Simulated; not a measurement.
Mg2ZnO3 placed in the structure of Li2TiO3 (space group No. 71): a relaxation of cell and atoms in a PAW code (PBEsol). It starts from a supercell of the PBEsol minimum, slightly strained and with each coordinate displaced at random by about 0.1 Å.

```yaml
crystal:
  lattice:
    - [-1.5353629883, 2.1134834057, 4.417048852]
    - [1.4836868303, -2.1551579398, 4.4194313745]
    - [1.5374380104, 2.1566284267, -4.4366960937]
  atoms:
    - { symbol: Mg, position: [0.6412981552, 0.6649599654, 0.025886962] }
    - { symbol: Mg, position: [0.3507578692, 0.3115379015, -0.0199058548] }
    - { symbol: Zn, position: [-0.0307704605, 0.0148872161, -0.0194837788] }
    - { symbol: O, position: [0.4839927186, 0.0054821375, 0.4798067129] }
    - { symbol: O, position: [0.1990790265, 0.6539250528, 0.4965998986] }
    - { symbol: O, position: [0.7760550652, 0.3504398528, 0.4659221414] }
kpoints:
  mp_grid: { grid: [8, 8, 8] }
hamiltonian:
  xc: pbesol
scf:
  occupations: { method: fermi_dirac, width: 0.05 }
relax:
  f_tol: 0.01
  cell: {}
  max_steps: 120
```

The trajectory has 9 recorded frames, each with positions in Å and forces in eV/Å. Some frames, the last among them, repeat a geometry solved again on a basis re-selected at its cell; pressure is positive in compression.

Step 1: energy 0.0 meV/atom from step 1, largest force component 3.394 eV/Å, pressure +5.65 GPa
```xyz
6
Lattice="-1.5354 2.1135 4.4170 1.4837 -2.1552 4.4194 1.5374 2.1566 -4.4367" Properties=species:S:1:pos:R:3:forces:R:3 pbc="T T T"
Mg    0.0418   -0.0219    5.6565   -0.7512   -0.5453    3.3936
Mg   -0.1069    0.0270    3.0145    0.4029   -1.6224   -1.4296
Zn    0.0394   -0.1391    0.0163   -0.0912    0.9699   -0.4340
O     0.0027    2.0459    0.0333    0.3851    0.1308   -1.1367
O     1.4281    0.0824    1.5661    0.3201   -1.6610   -0.9696
O     0.0447    1.8897    2.9095   -0.2657    2.7280    0.5763
```

Step 2: energy -108.1 meV/atom from step 1, largest force component 1.915 eV/Å, pressure +3.01 GPa
```xyz
6
Lattice="-1.5175 2.1782 4.4976 1.4846 -2.0981 4.4475 1.5016 2.0867 -4.4588" Properties=species:S:1:pos:R:3:forces:R:3 pbc="T T T"
Mg    0.0407   -0.0276    5.8058   -0.5317    0.2502    1.9153
Mg   -0.0809    0.0967    3.0055    0.3588   -1.5047   -0.5097
Zn    0.0322   -0.0900   -0.0043   -0.1007    0.4367   -0.1738
O    -0.0056    2.0798    0.0618    0.2189   -0.1582   -0.8357
O     1.4375   -0.0315    1.5316    0.2254   -0.2154   -0.0995
O     0.0197    2.0273    3.0155   -0.1706    1.1915   -0.2965
```

Step 3: energy -166.9 meV/atom from step 1, largest force component 0.131 eV/Å, pressure -0.19 GPa
```xyz
6
Lattice="-1.5049 2.1137 4.4694 1.4785 -2.1388 4.4723 1.5122 2.1440 -4.4813" Properties=species:S:1:pos:R:3:forces:R:3 pbc="T T T"
Mg   -0.0143   -0.0675    5.9442   -0.0157   -0.0321    0.0003
Mg   -0.0031   -0.0578    2.9855   -0.0356   -0.0311    0.0130
Zn    0.0055   -0.0485   -0.0062   -0.0149   -0.0360    0.0070
O     0.0019    2.0692   -0.0102    0.0351    0.0508   -0.0074
O     1.4899   -0.0600    1.5038    0.0131    0.0278    0.1177
O    -0.0029    2.0636    2.9479    0.0180    0.0206   -0.1306
```

Step 4: energy -167.7 meV/atom from step 1, largest force component 0.029 eV/Å, pressure -0.07 GPa
```xyz
6
Lattice="-1.5038 2.1178 4.4799 1.4887 -2.1220 4.4767 1.5049 2.1228 -4.4818" Properties=species:S:1:pos:R:3:forces:R:3 pbc="T T T"
Mg   -0.0077   -0.0566    5.9543    0.0003   -0.0004    0.0099
Mg   -0.0026   -0.0549    2.9916   -0.0007   -0.0007   -0.0102
Zn    0.0027   -0.0537   -0.0053   -0.0012   -0.0001   -0.0004
O     0.0028    2.0666   -0.0063    0.0008    0.0002    0.0002
O     1.4953   -0.0542    1.5188    0.0002    0.0002   -0.0289
O    -0.0007    2.0652    2.9452    0.0006    0.0006    0.0293
```

Step 5: energy -167.8 meV/atom from step 1, largest force component 0.001 eV/Å, pressure +0.10 GPa
```xyz
6
Lattice="-1.4997 2.1145 4.4809 1.4963 -2.1162 4.4805 1.4998 2.1163 -4.4816" Properties=species:S:1:pos:R:3:forces:R:3 pbc="T T T"
Mg    0.0002   -0.0548    5.9583   -0.0002    0.0003    0.0000
Mg    0.0012   -0.0541    2.9923    0.0005    0.0002    0.0001
Zn    0.0024   -0.0536   -0.0054    0.0002    0.0002    0.0000
O     0.0025    2.0619   -0.0057   -0.0001   -0.0004   -0.0004
O     1.4996   -0.0539    1.5198    0.0005    0.0000    0.0014
O     0.0017    2.0613    2.9492   -0.0008   -0.0004   -0.0012
```

Step 6: energy -167.8 meV/atom from step 1, largest force component 0.000 eV/Å, pressure +0.03 GPa
```xyz
6
Lattice="-1.5000 2.1147 4.4812 1.4969 -2.1162 4.4809 1.5000 2.1162 -4.4819" Properties=species:S:1:pos:R:3:forces:R:3 pbc="T T T"
Mg    0.0004   -0.0547    5.9588   -0.0001    0.0001    0.0001
Mg    0.0013   -0.0541    2.9926    0.0002    0.0001   -0.0002
Zn    0.0024   -0.0536   -0.0054    0.0000    0.0000    0.0000
O     0.0024    2.0619   -0.0057    0.0000   -0.0001    0.0000
O     1.5001   -0.0539    1.5200    0.0001    0.0000    0.0000
O     0.0016    2.0614    2.9494   -0.0001   -0.0002    0.0001
```

Step 7: energy -167.7 meV/atom from step 1, largest force component 0.001 eV/Å, pressure +0.02 GPa
```xyz
6
Lattice="-1.5000 2.1147 4.4812 1.4969 -2.1162 4.4809 1.5000 2.1162 -4.4819" Properties=species:S:1:pos:R:3:forces:R:3 pbc="T T T"
Mg    0.0004   -0.0547    5.9588   -0.0001    0.0001    0.0001
Mg    0.0013   -0.0541    2.9926    0.0002    0.0001   -0.0002
Zn    0.0024   -0.0536   -0.0054    0.0000    0.0000    0.0000
O     0.0024    2.0619   -0.0057    0.0000   -0.0001    0.0000
O     1.5001   -0.0539    1.5200   -0.0005    0.0001   -0.0002
O     0.0016    2.0614    2.9494    0.0004   -0.0002    0.0002
```

Step 8: energy -167.7 meV/atom from step 1, largest force component 0.001 eV/Å, pressure +0.01 GPa
```xyz
6
Lattice="-1.4984 2.1146 4.4839 1.4980 -2.1146 4.4838 1.4984 2.1146 -4.4839" Properties=species:S:1:pos:R:3:forces:R:3 pbc="T T T"
Mg    0.0023   -0.0536    5.9625   -0.0004    0.0003    0.0005
Mg    0.0022   -0.0536    2.9944    0.0004   -0.0002   -0.0005
Zn    0.0024   -0.0536   -0.0054    0.0000    0.0000    0.0001
O     0.0024    2.0610   -0.0054    0.0000    0.0000    0.0000
O     1.5004   -0.0536    1.5215    0.0007    0.0000    0.0000
O     0.0024    2.0610    2.9515   -0.0007    0.0000   -0.0001
```

Step 9: energy -167.7 meV/atom from step 1, largest force component 0.001 eV/Å, pressure +0.01 GPa
```xyz
6
Lattice="-1.4984 2.1146 4.4839 1.4980 -2.1146 4.4838 1.4984 2.1146 -4.4839" Properties=species:S:1:pos:R:3:forces:R:3 pbc="T T T"
Mg    0.0023   -0.0536    5.9625   -0.0004    0.0003    0.0005
Mg    0.0022   -0.0536    2.9944    0.0004   -0.0002   -0.0004
Zn    0.0024   -0.0536   -0.0054    0.0000    0.0000    0.0000
O     0.0024    2.0610   -0.0054    0.0000    0.0000    0.0000
O     1.5004   -0.0536    1.5215    0.0007    0.0000    0.0000
O     0.0024    2.0610    2.9515   -0.0007    0.0000   -0.0001
```

In 7 steps the volume changed by -0.3 %; between the first SCF and the last, each on a basis chosen for its cell, the energy fell by 168 meV an atom. At the end: the symmetry is Immm (No. 71, orthorhombic); a = 2.996 Å, b = 4.229 Å, c = 8.968 Å in the conventional setting, 9.47 Å³ an atom. Mg is surrounded by 6 O at 2.10–2.12 Å; Zn is surrounded by 6 O at 2.11–2.14 Å; O is surrounded by 4 Mg at 2.11 Å and 2 Zn at 2.11 Å; O is surrounded by 4 Mg at 2.10–2.12 Å and 2 Zn at 2.14 Å.

Command: `dft run input.yaml --threads 2 --pin off --max-ram 2211MiB --backend cpu --events-out ev --progress --plain --runs-dir out`.

Task: It ran on 2 threads of Arm Neoverse V1 (shared host), load about 0.5 per core. About how long did it take, and what peak of host memory did it reach?

Result: About 3.1 min, with a peak of 0.67 GiB.

The cell comes from a prototype generator: it can be a known phase or a hypothetical one. Spin polarisation is off.
